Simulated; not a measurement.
All numbers below come from DFT PBE, scalar-relativistic, plane waves, PAW. All cells share a 420 eV cutoff and Γ-centred k meshes spaced at most about 0.3 Å⁻¹ (about 0.25 or finer for metals, 2π included). No spin polarisation.

These are static total energies at zero pressure.

Question: Order these relaxed structures of Mo₃W by energy, lowest first, with the energy over the lowest of them.
A.

Space group P4/mmm (No. 123). a = 3.166 Å, b = 3.166 Å, c = 6.337 Å, α = 90.00°, β = 90.00°, γ = 90.00°
```json
{"atom": "Mo", "site": "2g", "symmetry": "4mm", "x": "0.0000", "y": "0.0000", "z": "0.7507"}
{"atom": "Mo", "site": "1c", "symmetry": "4/mmm", "x": "0.5000", "y": "0.5000", "z": "0.0000"}
{"atom": "W", "site": "1d", "symmetry": "4/mmm", "x": "0.5000", "y": "0.5000", "z": "0.5000"}
```

B.

Space group P6_3/mmc (No. 194). a = 4.534 Å, b = 4.534 Å, c = 7.683 Å, α = 90.00°, β = 90.00°, γ = 120.00°
```json
{"atom": "Mo", "site": "2b", "symmetry": "-6m2", "x": "0.0000", "y": "0.0000", "z": "0.2500"}
{"atom": "Mo", "site": "4f", "symmetry": "3m.", "x": "0.3333", "y": "0.6667", "z": "0.5724"}
{"atom": "W", "site": "2c", "symmetry": "-6m2", "x": "0.3333", "y": "0.6667", "z": "0.2500"}
```

C.

Space group Pm-3n (No. 223). a = 5.054 Å, b = 5.054 Å, c = 5.054 Å, α = 90.00°, β = 90.00°, γ = 90.00°
| atom | site | symmetry | x | y | z |
| --- | --- | --- | --- | --- | --- |
| Mo | 6c | -4m.2 | 0.0000 | 0.5000 | 0.2500 |
| W | 2a | m-3. | 0.0000 | 0.0000 | 0.0000 |

D.

Space group Pm-3m (No. 221). a = 4.011 Å, b = 4.011 Å, c = 4.011 Å, α = 90.00°, β = 90.00°, γ = 90.00°
```
atom  site  symmetry       x       y       z
  Mo    3c    4/mm.m  0.0000  0.5000  0.5000
   W    1a      m-3m  0.0000  0.0000  0.0000
```

Answer: A (0 meV/atom), C (87 meV/atom), D (444 meV/atom), B (630 meV/atom). Forms: A P4/mmm; C A15 type, Pm-3n; D Cu3Au (L1_2) type, Pm-3m; B Na3As type, P6_3/mmc. Counting all near atoms (those within 1.25 times the shortest distance at each site; a plus sign parts nearer from farther groups; a slash parts the counts of unlike sites): A has Mo 8+6, W 8+6; C has Mo 2+12, W 12; D has Mo 12, W 12; B has Mo 3+6/1+10, W 5+6. All come from invented guesses.

These runs have no spin–orbit coupling, which can matter for W. Cells relaxed within their symmetry can be saddle points. Some candidate types were left out of the draw beforehand, so a known form may be missing.
